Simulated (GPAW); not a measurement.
The system is InPd.

```xyz
2
Lattice="0.0000 2.7461 2.7461 2.7461 0.0000 2.7461 2.7461 2.7461 0.0000" Properties=species:S:1:pos:R:3 pbc="T T T"
In    0.0000    0.0000    0.0000
Pd    2.7461    2.7461    2.7461
```

The cell was built by a generator and needn't be a form met in nature.

```yaml
Program: GPAW 26.7.0
Task: relaxation of cell and atoms
Functional: r2SCAN
Dispersion: D3(BJ)
Potentials_or_basis: GPAW PAW data sets (gpaw-data 1.2.1)
Cutoff: 600 eV
Basis: pw
k_mesh: 8 × 8 × 8
Occupations: fermi-dirac, width 0.05 eV
Spin: no spin polarisation
```

At the start: pressure -4.6 GPa; volume 20.71 Å³/atom.

Q: How do energy, volume and symmetry change on relaxing?

A: Over 4 steps the energy falls by 14.9 meV/atom and the volume is 19.70 Å³/atom (-4.8 %); space group Fm-3m (No. 225, to 0.05 Å).

The path:
| step | energy change (eV) | largest force (eV/Å) | pressure (GPa) | volume (Å³) |
| --- | --- | --- | --- | --- |
| 1 | 0.0000 | 0.0000 | -4.56 | 41.42 |
| 2 | -0.0131 | 0.0000 | -3.52 | 40.90 |
| 3 | -0.0297 | 0.0000 | 0.34 | 39.27 |
| 4 | -0.0299 | 0.0000 | -0.02 | 39.41 |

Final structure:
```
In Pd
1.0
     0.00000    2.70096    2.70096
     2.70096    0.00000    2.70096
     2.70096    2.70096    0.00000
In Pd
1 1
Direct
  0.00000 0.00000 0.00000
  0.50000 0.50000 0.50000
```

Caveat: the real-space grid changes only in steps as the cell moves; the PAW data sets were made with another functional, which shifts forces and pressure a little; pairwise dispersion overbinds metals, which lowers pressure and volume.

Time and hardware: the r2SCAN+D3(BJ) cell relaxation behind this (2 atoms in its input) took 5.8 min on one thread of Arm Neoverse V2. The host was shared, so the time is rough.
